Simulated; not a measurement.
Runs of the program on CoP. Symmetry: P4/mmm, No. 123, tetragonal system. The conventional cell has a = 2.739 Å, b = 2.739 Å, c = 2.960 Å, α = 90.00°, β = 90.00°, γ = 90.00°. Co (site symmetry 4/mmm) has 8 P at 2.44 Å and 4 Co at 2.74 Å as nearest neighbours. P (site symmetry 4/mmm) is surrounded by 8 Co at 2.44 Å and 4 P at 2.74 Å. The cell was built by a generator and needn't be a form met in nature.

| spin | fixed moment (μB) | pressure (GPa) | moment (μB) |
| --- | --- | --- | --- |
| collinear, ferromagnetic start | 0.5 | (b) | 0.50 |
| collinear, ferromagnetic start | 1.0 | 4.3 | 1.00 |
| collinear, program default start | 0.0 | -1.0 | 0.00 |
| collinear, ferromagnetic start | 3.0 | 30.7 | 3.00 |
| collinear, ferromagnetic start | 1.5 | 8.8 | 1.50 |
| collinear, ferromagnetic start | 4.0 | 49.2 | 4.00 |
| collinear, ferromagnetic start | 2.0 | 14.2 | 2.00 |
| collinear, ferromagnetic start | 2.5 | (a) | 2.50 |

Alike in all rows: task single point; level PBE; potentials or basis built-in PAW; cell as given; k mesh 8 × 8 × 8; cutoff (eV) 420; smearing fermi-dirac 0.05 eV.

Fill in the values left out.

(a) 22.0; (b) 0.6.

Caveats: the total moment is fixed, so each spin has its own Fermi level; the thresholds are loose for stress; a cell with one magnetic atom can't hold antiferromagnetic order, which such compounds often take (some runs); the pressure on the cell as given is tens of GPa (some runs).

Cost: 8 timed runs behind this (PBE single point; inputs of 2 atoms) took 1.4 to 2.2 s of wall time each (median 1.9 s), on 2 threads of Arm Neoverse V2. Launch command: `dft run input.yaml --threads 2 --pin off --max-ram 5632MiB --backend cpu --events-out ev --progress --plain --runs-dir out`. The hosts were shared, and the program was a development build.
